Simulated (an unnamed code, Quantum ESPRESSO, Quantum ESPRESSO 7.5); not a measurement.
# silicene, 1 layer in a field-effect set-up

How rigid are the bands of silicene, 1 layer under field-effect doping?

Method: plane-wave DFT, PBE, PseudoDojo norm-conserving pseudopotentials (geometry by the unnamed code with PAW datasets; geometry under PBE), in Quantum ESPRESSO 7.5.

## Step 1: Starting point

The cell holds 2 atoms: 2 Si. Its edges and angles: a = 3.870 Å, b = 3.870 Å, c = 22.450 Å, α = 90.0°, β = 90.0°, γ = 120.0°. It derives from Si. Vacuum lies along c.

## Step 2: Relaxation with the unnamed code

A relaxation in the unnamed code fixes the structure of this slab for the runs on it.

File input.yaml:

```yaml
crystal:
  lattice:
    - [3.87, 0.0, 0.0]
    - [-1.935, 3.3515183126, 0.0]
    - [0.0, 0.0, 22.45]
  atoms:
    - { symbol: Si, position: [0.6666666667, 0.3333333333, 0.4899777283] }
    - { symbol: Si, position: [0.3333333333, 0.6666666667, 0.5100222717] }
kpoints:
  mp_grid: { grid: [12, 12, 1] }
hamiltonian:
  xc: pbe
scf:
  occupations: { method: fermi_dirac, width: 0.05 }
  convergence: { dr2_threshold: 1.0e-08 }
efield:
  axis: 3
  dipole_correction: true
  ramp_position: 0.97
  ramp_width: 0.04
relax:
  f_tol: 0.01
  cell: { fix: [c, alpha, beta] }
output:
  write_potential: true
  write_density: true
  volumetric_format: npy
```

Started as:

```bash
> dft run input.yaml --threads 2 --pin off --max-ram 4096MiB --backend cpu --events-out ev --progress --plain --runs-dir out
```

Numbers of over 12 decimals in the logs are rounded to 6 here.

The log of the run:

```text
Warning: relax.cell: scf.convergence.dr2_threshold = 1e-8 eV is looser than the 2e-10 eV advised for a relaxation that steers and ends on the stress (1e-10 eV for each atom of the cell: 2). What an SCF threshold leaves in a stress goes as its square root, and in the free energy as the threshold itself, and one threshold admits the most on a small cell: [figures from the program's tests cut] Set scf.convergence.dr2_threshold to 2e-10 eV or tighter. The threshold is an SCF's pass mark: one that does not reach it within its budget of iterations ends unconverged, or closes short of it on a stop that the run arms, and scf.convergence.dr2_threshold's page says what that costs each kind of run
Engine: dft, aarch64-unknown-linux-gnu
Pseudopotentials: kind: paw
Pseudopotential: Si, paw, valence charge 4, recommended cutoff 420 eV (normal), Si.paw
Functional definition: PBE
  parameter kappa = 0.804
  parameter beta = 0.066725
  exchange = pbe_x(kappa = kappa, mu = beta*pi^2/3)
  correlation = pbe_c(beta = beta)
Crystal: 2 atoms, lattice volume = 291.185 Å³
Basis set: ecut = 420 eV, 5751 PW (Γ), exchange–correlation on 54×54×320 points (8 copies of the dense FFT grid, shifted against one another)
Bands: 8, of which v1, the nominal top of the filled ones, is band 4 counted from 1 (3 counted from 0)
Symmetry: 6 space group operations
k-points: 19 of 144 (time reversal used)
Non-local potential: Si, projectors of the file, l = 0: 2, l = 1: 2, l = 2: 2
PAW form: soft (Blöchl's): semilocal exchange-correlation on the pseudo side does not see the compensation charge
PAW one-centre angular grid: Si, 110 points (default); XC on 64 Gauss nodes
Initial density: superposition of atomic densities (neutral atoms: chi_scale 0, normalization atom), corrected by the library's trained network
Initial wavefunctions: pseudopotential atomic-orbital guess
Functional: x = pbe(κ = 0.804, μ = 0.219515), c = pbe(β = 0.066725)
SCF iter   1: F=—  HF=-1270.335467 eV  |F-HF|=—  |Δ(HF+E_count)|=         —  Δρ=6.48e-4  dr2=1.78e-3  ethr=1.77e-3  p=-0.000 e·Å  D=-2.60e-7 V/Å  ΔV_dip=0.00 eV  dr2_dipole=7.02e-9  V_vac-E_F(+/−)=4.67/4.67 eV  ⟨swp⟩=8.7  Hψ=1688  notcnv=0
efield: sawtooth ramp at fractional position 0.9700 (set: `efield.ramp_position`, or a place that a band, a saddle search or an elastic batch's reference lends), width 0.0400; the density the first Hamiltonian is built on has a dipole p = -0.000 e·Å; the dipole correction subtracts the counter field D = -2.60e-7 V/Å, which shifts the + side's vacuum level by +0.00 eV against the − side's; the planar-averaged density in the ramp window peaks in size at 4.6e-7 e/Å³
preconditioner: auto → LDOS  [metal: Δε(μ)=0.556 eV  Ē_g=8.396 eV  σ=0.050 eV  W_gap=0.50  n_scr=10 (ndim 8)  ℏωp=6.2 eV  f_vac=0.763  D(μ)=0.28/eV (n_scr^D=2)  β→1.0]
SCF iter   2: F=—  HF=-1270.340321 eV  |F-HF|=—  |Δ(HF+E_count)|=   4.85e-3  Δρ=1.16e-4  dr2=4.33e-5  ethr=2.23e-5  p=0.000 e·Å  D=4.33e-5 V/Å  ΔV_dip=-0.00 eV  dr2_dipole=5.01e-8  V_vac-E_F(+/−)=4.59/4.60 eV  ⟨swp⟩=3.3  Hψ=462  notcnv=0
SCF iter   3: F=—  HF=-1270.340337 eV  |F-HF|=—  |Δ(HF+E_count)|=   1.59e-5  Δρ=2.26e-5  dr2=3.24e-6  ethr=5.42e-7  p=-0.000 e·Å  D=-5.37e-5 V/Å  ΔV_dip=0.00 eV  dr2_dipole=8.89e-8  V_vac-E_F(+/−)=4.60/4.60 eV  ⟨swp⟩=2.1  Hψ=236  notcnv=0
SCF iter   4: F=—  HF=-1270.340338 eV  |F-HF|=—  |Δ(HF+E_count)|=   8.14e-7  Δρ=8.69e-6  dr2=1.02e-6  ethr=4.04e-8  p=0.000 e·Å  D=6.46e-5 V/Å  ΔV_dip=-0.00 eV  dr2_dipole=1.25e-7  V_vac-E_F(+/−)=4.60/4.60 eV  ⟨swp⟩=2.2  Hψ=223  notcnv=0
SCF iter   5: F=—  HF=-1270.340338 eV  |F-HF|=—  |Δ(HF+E_count)|=   3.35e-9  Δρ=3.44e-6  dr2=1.14e-7  ethr=1.27e-8  p=-0.000 e·Å  D=-2.06e-5 V/Å  ΔV_dip=0.00 eV  dr2_dipole=1.24e-8  V_vac-E_F(+/−)=4.60/4.60 eV  ⟨swp⟩=2.2  Hψ=191  notcnv=0
SCF iter   6: F=-1270.340338 eV  HF=-1270.340338 eV  |F-HF|=8.32e-9  |Δ(HF+E_count)|=   2.91e-8  Δρ=1.08e-6  dr2=8.76e-9  ethr=1.25e-10  p=-0.000 e·Å  D=-5.26e-6 V/Å  ΔV_dip=0.00 eV  dr2_dipole=8.50e-10  V_vac-E_F(+/−)=4.60/4.60 eV  ⟨swp⟩=7.9  Hψ=920  notcnv=0
SCF 1 converged in 6 iterations: F = -1270.340338 eV  dr2 = 8.76e-9
  greatest PAW one-centre occupation: 0.650 electrons in one spin orbital (limit 2), on the Si atom at site 0 (counted from 0), in its partial waves of l = 0
relax step   1: F+E_penalty+E_count = -1270.34033778 eV  Δ(F+E_penalty+E_count) = +0.000e0 eV  max|allowed force component| = 1.670e-3 eV/Å  Δτ_max = 0.0000 Å  P = -0.011 GPa  Ω = 291.185 Å³  fix = [c, alpha, beta]  reactions: c +0.000 GPa  (6 SCF iters, accepted)
Initial density: handed on by an earlier stage of this run
Initial wavefunctions: pseudopotential atomic-orbital guess (no wavefunctions were taken with the density)
iter 1 solved again at ethr=7.51e-7 eV; its pass at ethr=3.10e-3 eV (dr2=6.01e-5 eV) is discarded
SCF iter   1: F=—  HF=-1270.340339 eV  |F-HF|=—  |Δ(HF+E_count)|=         —  Δρ=1.14e-6  dr2=9.15e-9  ethr=7.51e-7  p=-0.000 e·Å  D=-5.26e-6 V/Å  ΔV_dip=0.00 eV  dr2_dipole=8.19e-10  V_vac-E_F(+/−)=4.60/4.60 eV  ⟨swp⟩=3.7  Hψ=2185  notcnv=0
efield: sawtooth ramp at fractional position 0.9700 (set: `efield.ramp_position`, or a place that a band, a saddle search or an elastic batch's reference lends), width 0.0400; the density the first Hamiltonian is built on has a dipole p = -0.000 e·Å; the dipole correction subtracts the counter field D = -5.26e-6 V/Å, which shifts the + side's vacuum level by +0.00 eV against the − side's; the planar-averaged density in the ramp window peaks in size at 6.1e-9 e/Å³
eigensolver tolerance schedule: the retry pair's looser diagonalisation over-reported the residual by 6567.19 of it (diagonalisation noise at an unbounded share of the residual, at the tolerance the schedule requests for it); recorded, not acted on — ethr = c·dr2/N_el stays at c = 1.0e-1
preconditioner: auto → LDOS  [insulator: Δε(μ)=0.555 eV  Ē_g=8.403 eV  σ=0.050 eV  W_gap=0.50  n_scr=10 (ndim 8)  ℏωp=6.2 eV  f_vac=0.747  D(μ)=0.28/eV (n_scr^D=2)  ε∞_Penn≈1.5  β→1.0]
SCF iter   2: F=—  HF=-1270.340338 eV  |F-HF|=—  |Δ(HF+E_count)|=   1.55e-6  Δρ=1.15e-6  dr2=1.86e-8  ethr=1.14e-10  p=0.000 e·Å  D=8.78e-6 V/Å  ΔV_dip=-0.00 eV  dr2_dipole=2.29e-9  V_vac-E_F(+/−)=4.60/4.60 eV  ⟨swp⟩=14.7  Hψ=1415  notcnv=0
SCF iter   3: F=-1270.340338 eV  HF=-1270.340338 eV  |F-HF|=4.77e-11  |Δ(HF+E_count)|=  8.43e-10  Δρ=3.42e-7  dr2=7.42e-10  ethr=1.14e-10  p=-0.000 e·Å  D=-1.48e-6 V/Å  ΔV_dip=0.00 eV  dr2_dipole=6.54e-11  V_vac-E_F(+/−)=4.60/4.60 eV  ⟨swp⟩=7.2  Hψ=878  notcnv=0
SCF 2 converged in 3 iterations: F = -1270.340338 eV  dr2 = 7.42e-10
relax step   2: F+E_penalty+E_count = -1270.34033779 eV  Δ(F+E_penalty+E_count) = -5.390e-9 eV  max|allowed force component| = 1.673e-3 eV/Å  Δτ_max = 0.0000 Å  P = -0.011 GPa  Ω = 291.185 Å³  fix = [c, alpha, beta]  reactions: c +0.000 GPa  stress off target by 1.64e-2 GPa on what of the cell is left free  SCF on the basis re-selected at this cell (its energy is not comparable with the rows above)  (3 SCF iters)
basis re-selected at this cell: Δ(F+E_penalty+E_count) = -5.390e-9 eV, ΔP = -0.000 GPa vs the last step (what re-selecting the basis moved, of the pressure what is left beyond the Pulay correction that the steps carried, after the strain that the cell walked since its last selection, with what the two solves' SCF thresholds leave and, on support functions, any second-order correction that the steps lacked; it is no m [...]
SCF converged after 3 iterations
Free energy (F): -1270.340338 eV
Harris-Foulkes:  -1270.340338 eV  (|F-HF|=4.77e-11)
Internal energy: -1270.338407 eV  (E = F + TS)
E sigma→0 (E₀):  -1270.339373 eV
Entropy (-TS):   -0.001930 eV (-0.965 meV/atom)
Fermi energy:    -3.069816 eV
Dipole field:    D = 0.000008 V/Å  (p = 0.000012 e·Å, saw-weighted, corrected)
Work function:   Φ+ = 4.5984 eV   Φ− = 4.5986 eV
Levels:          The Fermi level and band energies are counted from a zero that moves with the ramp; work functions are not
--- Per-component energies (eV) ---
  E_band       = -64.104558
  E_kinetic    = 77.629038
  E_local      = -1403.280637  (includes V_loc(G=0)·N_el)
  E_nonlocal   = 52.280383
  E_hartree    = 652.384994
  E_xc         = -108.462757
  E_vxc        = -90.789676  (∫ρ·V_xc dr)
  E_paw        = -1025.327797  (= ΣΔE_a)
  E_vpaw       = -4.713404  (= ΣTr[D̂ρ^β])
  E_aug_tail   = 0.000013  (compensation charges beyond the density's cutoff)
  E_efield     = 0.000000  (sawtooth field / dipole correction)
  E_vefield    = -0.000014  (∫n·V_field dr)
  E_ewald      = 484.438356
  E_smearing   = -0.001930  (= −TS)
  E_closure    = -0.000000  (closes the sum)
  Σ components = -1270.340338   (vs F -1270.340338, Δ=0.00e0)
--- Forces (eV/Å), atoms counted from 1 ---
  atom   1  Si     0.00000000    -0.00000000    -0.00168064
  atom   2  Si    -0.00000000     0.00000000     0.00166592
  max |Σ_I F_I| component: 1.47e-5 eV/Å
--- Stress (GPa, compression-positive) ---
       -0.016447      -0.000000      -0.000000
       -0.000000      -0.016447       0.000000
       -0.000000       0.000000       0.000381
  P = ⅓ Tr σ = -0.0108 GPa (-0.108 kbar)
--- Band table (eV; the first three rows and the last of 19) ---
  k-point 0: bands = ["-14.1543", "-6.2285", "-4.3386", "-4.3386", "-1.2233", "-0.4871", "-0.1030", "-0.1030"]
  k-point 1: bands = ["-14.0734", "-6.1739", "-4.9442", "-4.4818", "-0.8173", "-0.4331", "-0.0254", "0.1961"]
  k-point 2: bands = ["-13.8327", "-6.3805", "-5.7199", "-4.8108", "-0.9749", "-0.3112", "0.9870", "1.0159"]
  k-point 18: bands = ["-10.9088", "-10.9088", "-7.5391", "-3.0698", "-3.0698", "0.9431", "2.5719", "3.0113"]
--- Relaxed structure (1 steps of the walk, 1 accepted, 1 SCFs on fresh bases) ---
  F+E_penalty+E_count = -1270.34033779 eV   max|allowed force component| = 1.673e-3 eV/Å   (the final SCF, on the basis selected at the relaxed cell)
  cell:  # Å, volume = 291.1849 Å³
    - [3.870000, 0.0, 0.0]
    - [-1.935000, 3.351518, 0.0]
    - [0.0, 0.0, 22.45]
  atoms:
    - { symbol: Si, position: [0.666667, 0.333333, 0.489978] }
    - { symbol: Si, position: [0.333333, 0.666667, 0.5100222717] }
```

Run time: 6.7 s. Hardware: 2 threads of Arm Neoverse V1, shared host; peak memory 0.43 GiB.

Little changed from the start: no atom moved by 0.005 Å and no cell edge by 0.1 %.

Read from the output:

* free energy: -1270.3403 eV
* energy at zero smearing: -1270.3394 eV
* smearing term TS: 0.001930 eV
* Fermi energy: -3.070 eV
* gap by band count: 7.26e-6 eV
* symmetry operations: 6
* work function of the upper face: 4.598 eV
* work function of the lower face: 4.599 eV
* dipole along the normal: 1.21e-5 e·Å

(Part 1 of 7 ends here.)

[Logs are printed without paths, hosts, clocks, repeated set-up lines and the standing remarks that a program may print on its own settings, such as how far it seeks lower states.]

[Hosts, paths, dates, database ids (printed as entryN), source tags and the programs' standing remarks are cut or masked in the printed files.]

[Maps of the electrostatic potential energy from the unnamed code leave out the sawtooth potential of an applied field or a dipole correction, so their vacuum need not be flat; planar profiles and work functions include it.]
